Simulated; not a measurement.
Theory: DFT PBE, scalar-relativistic, plane waves, PAW. All cells share a 420 eV cutoff and Γ-centred k meshes spaced about 0.3 Å⁻¹ or finer (0.25 for metals, 2π included). No spin polarisation.

All energies are static (0 K, no zero-point motion).

Two relaxed structures of NaB₄:

1.

```cif
data_structure
_symmetry_space_group_name_H-M 'Pmmm'
_symmetry_Int_Tables_number 47
_cell_length_a 3.3926
_cell_length_b 4.2161
_cell_length_c 4.4376
_cell_angle_alpha 90.000
_cell_angle_beta 90.000
_cell_angle_gamma 90.000
_cell_volume 63.47
loop_
_atom_site_label
_atom_site_type_symbol
_atom_site_symmetry_multiplicity
_atom_site_Wyckoff_symbol
_atom_site_fract_x
_atom_site_fract_y
_atom_site_fract_z
_atom_site_occupancy
Na1 Na 1 c 0.00000 0.00000 0.50000 1
B1 B 2 k 0.25492 0.50000 0.00000 1
B2 B 2 t 0.50000 0.50000 0.67382 1
```

2.

```cif
data_structure
_symmetry_space_group_name_H-M 'Cc'
_symmetry_Int_Tables_number 9
_cell_length_a 6.1353
_cell_length_b 6.8274
_cell_length_c 5.8524
_cell_angle_alpha 90.000
_cell_angle_beta 121.594
_cell_angle_gamma 90.000
_cell_volume 208.81
loop_
_atom_site_label
_atom_site_type_symbol
_atom_site_symmetry_multiplicity
_atom_site_Wyckoff_symbol
_atom_site_fract_x
_atom_site_fract_y
_atom_site_fract_z
_atom_site_occupancy
Na1 Na 4 a 0.52731 0.41840 0.43100 1
B1 B 4 a 0.42922 0.85758 0.22518 1
B2 B 4 a 0.57211 0.91026 0.76454 1
B3 B 4 a 0.53200 0.02737 0.50350 1
B4 B 4 a 0.66331 0.79241 0.57523 1
```

**Question.** Which form is favoured at zero pressure, and by what margin per atom?

**Answer.** Cell 2 is lower, by 124 meV/atom. Cell 1 has space group Pmmm (No. 47), 12.7 Å³/atom and no gap on its mesh; cell 2 has space group Cc (No. 9), 10.4 Å³/atom and no gap. Counting B atoms around Na (those within 1.25 times the shortest such distance or 1.15 times the sum of covalent radii; a plus sign parts nearer from farther groups), cell 1 has Na 8+8 and cell 2 has Na 12. Cell 1 holds B–B nets (shortest 1.54 Å); cell 2 holds B–B bonds in all directions (shortest 1.60 Å). The denser one is the lower, and pressure would at first widen the difference. Even the lower one lies +0.18 eV/atom against the reference forms of the elements (uncorrected), so neither is stable at this level. Both come from trial cells of a structure search.

With atoms moved at random, cell 2 came back. Cell 1 had no clear such test and can be a saddle point.

Wall times, where recorded: PBE cell relaxation (2 runs, 5 to 10 atoms), 41 s to 4.3 min each on one thread; PBE phonon run, 5.2 min on 3 threads. They ran on Arm Neoverse V1. Launch command of the longest: `dft run input.yaml --threads 3 --pin off --max-ram 7680MiB --backend cpu --events-out ev --progress --plain --runs-dir out`. The times give a sense of scale, and aren't a controlled comparison. The hosts were shared, so the times are rough. The program was a development build.
